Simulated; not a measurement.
**How far is this Sn₃Pb₂Se₅ from the hull?**

Theory: DFT PBE, scalar-relativistic, plane waves, PAW. Settings: cutoff 420 eV, Γ-centred meshes spaced at most about 0.3 Å⁻¹ (2π included), Gaussian smearing. No spin polarisation.

Formation energies are uncorrected and refer to the elements' standard structures at the same level. The references include grey tin.

These are static total energies at zero pressure. No dispersion correction is applied, so the spacing and binding between layers, chains or molecules are poorly described (SnSe Pnma). Spin–orbit coupling, which can matter for Pb, is left out. The reference form of Se is held partly by dispersion forces, which this level lacks.

The competitors are the elements and 7 reference phases of this chemical system (from databases or known types: PbSe, Sn3Pb, Sn3Se, SnPb, SnPb3, SnSe, SnSe2), relaxed at the same level; other known phases may be missing.

The candidate was reached from: Sn and Pb ordered on rock salt sites.

```cif
data_structure
_symmetry_space_group_name_H-M 'I4/mmm'
_symmetry_Int_Tables_number 139
_cell_length_a 4.3330
_cell_length_b 4.3330
_cell_length_c 30.6444
_cell_angle_alpha 90.000
_cell_angle_beta 90.000
_cell_angle_gamma 90.000
_cell_volume 575.34
loop_
_atom_site_label
_atom_site_type_symbol
_atom_site_symmetry_multiplicity
_atom_site_Wyckoff_symbol
_atom_site_fract_x
_atom_site_fract_y
_atom_site_fract_z
_atom_site_occupancy
Sn1 Sn 4 e 0.50000 0.50000 0.40125 1
Sn2 Sn 2 b 0.50000 0.50000 0.00000 1
Pb1 Pb 4 e 0.50000 0.50000 0.19958 1
Se1 Se 2 a 0.00000 0.00000 0.00000 1
Se2 Se 4 e 0.50000 0.50000 0.09832 1
Se3 Se 4 e 0.00000 0.00000 0.19795 1
```

The lowest competing mixture at this composition:

| phase | space group | source | share of atoms | ΔE_f (eV/atom) |
| --- | --- | --- | --- | --- |
| PbSe | Fm-3m (No. 225) | Materials Project | 0.4000 | -0.565 |
| SnSe | Pnma (No. 62) | COD | 0.6000 | -0.439 |

Q: What are the hull's energy here, the candidate's formation energy and its margin?

A: The hull lies at -0.489 eV/atom, the weighted sum of the last column. The candidate has -0.481 eV/atom, which is 8 meV/atom above it. The candidate matches no cell in the subsets of the Crystallography Open Database and the Materials Project at hand. That margin is within the range where metastable phases are often made. Whether it is a true minimum wasn't tested by phonons.
